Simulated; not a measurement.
Theory: DFT PBE, scalar-relativistic, plane waves, PAW. All cells share a 420 eV cutoff and Γ-centred k meshes spaced at most about 0.3 Å⁻¹ (about 0.25 or finer for metals, 2π included). No spin polarisation.

These are static total energies at zero pressure.

Two forms of Cu2Os were relaxed alike.

A. Space group Fd-3m (No. 227), cubic, a = 6.676 Å. Cu is surrounded by 6 Cu at 2.36 Å and 6 Os at 2.77 Å; Os has 12 Cu at 2.77 Å and 4 Os at 2.89 Å.

B. Space group R-3m (No. 166), trigonal, a = 2.643 Å, c = 38.669 Å. Around Cu on its first site lie 9 Cu at 2.57–2.64 Å and 3 Os at 2.67 Å; around Cu on its second site lie 9 Cu at 2.57–2.64 Å and 3 Os at 2.67 Å; Os on its first site has 6 Os at 2.64 Å and 6 Cu at 2.67 Å; Os on its second site has 6 Os at 2.64 Å and 6 Cu at 2.67 Å.

Question: Which would you expect to be lower, and how large is the difference?

Answer: B is lower, by 179 meV/atom. A has the cubic Laves (C15) type, space group Fd-3m (No. 227), 12.4 Å³/atom and no gap on its mesh; B has space group R-3m (No. 166), 13.0 Å³/atom and no gap. Counting all near atoms (those within 1.25 times the shortest distance at each site; a plus sign parts nearer from farther groups), A has Cu 6+6, Os 16 and B has Cu 12, Os 12. The lower one is the more open, so pressure narrows the difference. Even the lower one lies +0.25 eV/atom against the reference forms of the elements (uncorrected), so neither is stable at this level. Origin: A, invented; B, invented, then shaken at random and relaxed again.

Spin–orbit coupling, which can matter for Os, is left out. Cells relaxed within their symmetry can be saddle points.
